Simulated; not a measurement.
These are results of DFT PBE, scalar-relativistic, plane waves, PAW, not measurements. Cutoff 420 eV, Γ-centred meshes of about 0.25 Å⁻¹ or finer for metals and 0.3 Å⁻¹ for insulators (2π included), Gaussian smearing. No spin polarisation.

All energies are static (0 K, no zero-point motion).

Compare these two cells of Hf3SnS4, each relaxed at this level.

A.

```yaml
crystal:
  lattice:
    - [7.07685, 0.00000, 0.00000]
    - [-3.53843, 6.12873, 0.00000]
    - [0.00000, 0.00000, 3.49331]
  atoms:
    - { symbol: Hf, position: [0.49458, 0.50542, 0.00000] }
    - { symbol: Hf, position: [0.01084, 0.50542, 0.00000] }
    - { symbol: Hf, position: [0.49458, 0.98916, 0.00000] }
    - { symbol: Sn, position: [0.00000, 0.00000, 0.00000] }
    - { symbol: S, position: [0.63414, 0.81707, 0.50000] }
    - { symbol: S, position: [0.66667, 0.33333, 0.50000] }
    - { symbol: S, position: [0.18293, 0.36585, 0.50000] }
    - { symbol: S, position: [0.18293, 0.81707, 0.50000] }
```

B.

```yaml
crystal:
  lattice:
    - [3.62224, 0.00000, 0.00000]
    - [-1.81112, 3.13695, 0.00000]
    - [0.00000, 0.00000, 17.74901]
  atoms:
    - { symbol: Hf, position: [0.66667, 0.33333, 0.00155] }
    - { symbol: Hf, position: [0.33333, 0.66667, 0.37532] }
    - { symbol: Hf, position: [0.33333, 0.66667, 0.62284] }
    - { symbol: Sn, position: [0.00000, 0.00000, 0.49909] }
    - { symbol: S, position: [0.00000, 0.00000, 0.91917] }
    - { symbol: S, position: [0.33333, 0.66667, 0.08387] }
    - { symbol: S, position: [0.66667, 0.33333, 0.29760] }
    - { symbol: S, position: [0.66667, 0.33333, 0.70055] }
```

Question: Which is lower in energy, and by how much?

Answer: B is lower, by 166 meV/atom. A has Hf and Sn ordered on tungsten carbide sites, space group P-6m2 (No. 187), 18.9 Å³/atom and no gap on its mesh; B has space group P3m1 (No. 156), 25.2 Å³/atom and no gap. Counting S atoms around Hf and Sn (those within 1.25 times the shortest such distance or 1.15 times the sum of covalent radii; the shortest distance is added where it is long for a bond; a slash parts the counts of unlike sites), A has Hf 6, Sn 6 and B has Hf 3/6, Sn 6 from 4.1 Å. Both come from trial cells of a structure search.

Weakly bound directions are ill-defined at this level, which has no dispersion term (P3m1), and this can change margins and order among such cells. Spin–orbit coupling, which can matter for Hf, is left out. With atoms moved at random, B came back. A had no clear such test and can be a saddle point.

Wall-clock times, where recorded: PBE cell relaxation (2 runs, 8 atoms), 4 to 7.4 min each on one thread; PBE phonon run, 36 min on 3 threads. They ran on Intel Xeon at 2.7 GHz. Launch command of the longest: `dft run input.yaml --threads 3 --pin off --max-ram 7680MiB --backend cpu --events-out ev --progress --plain --runs-dir out`. The times give a sense of scale, and aren't a controlled comparison. The hosts were shared, so the times are rough. The program was a development build.
